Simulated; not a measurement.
Sn4Sb4P, a cell with a point defect

```
CELL_PARAMETERS angstrom
6.22085 0.01990 0.09707
0.08721 6.28314 0.05529
0.16459 0.12170 6.08164
ATOMIC_POSITIONS crystal
Sn 0.99770 0.99918 0.99762
Sn 0.50076 0.49600 0.99466
Sn 0.00310 0.50355 0.51249
Sn 0.51637 0.00756 0.52011
Sb 0.50130 0.49776 0.50242
Sb 0.99193 0.99578 0.49794
Sb 0.49706 0.99335 0.99957
Sb 0.98603 0.49300 0.00630
P 0.72496 0.76059 0.21980
```

Method: PBE, no spin polarisation; PAW, plane waves to 420 eV, 3×3×3 Γ-centred mesh, fermi-dirac occupations (width 0.1 eV), atoms fixed.

(1) Which atom feels the largest force, and which way?

(2) Is the cell too large or too small?

(3) How is the charge shared?

(4) What is the formation energy?

(5) Is there a gap?

Origin: a cell with a point defect, so it need not be a known compound. Caveats: the k mesh is coarse if the cell is a metal; atoms or cell far from equilibrium.

Run time, from a saved density: 93 s on 2 threads of Arm Neoverse N1, with other jobs on the host, peak memory 0.59 GiB. The time holds forces, stress, Bader, DOS, ELF.

## Answers

(1) The largest is on Sb7: 2.00 eV/Å, components (-1.45, 1.19, -0.70). It makes 166° with the line to a nearest neighbour, P9 at 2.43 Å, pointing away from it.

(2) The pressure is 8.0 GPa (compression positive), so with the atoms held at these fractions the cell would first expand; the forces are large, so a full relaxation may end otherwise. The principal stresses 6.1, 7.4, 10.4 GPa differ, so its shape would change too.

(3) Bader charges in e: Sn +0.33 to +0.38, Sb -0.25 to -0.12, P -0.69. In the mean Sn gives up most and P takes most.

(4) 0.24 eV an atom against the elements' usual phases (free molecules for gases, crystals otherwise, with no correction for O₂ or N₂), so at this geometry it isn't bound against them. Relaxing would lower it.

(5) It is a metal, with about 3.1 states/eV a cell as the mean within 0.25 eV of the Fermi level, mostly Sb p (38 %), Sn p (31 %) and P p (12 %).
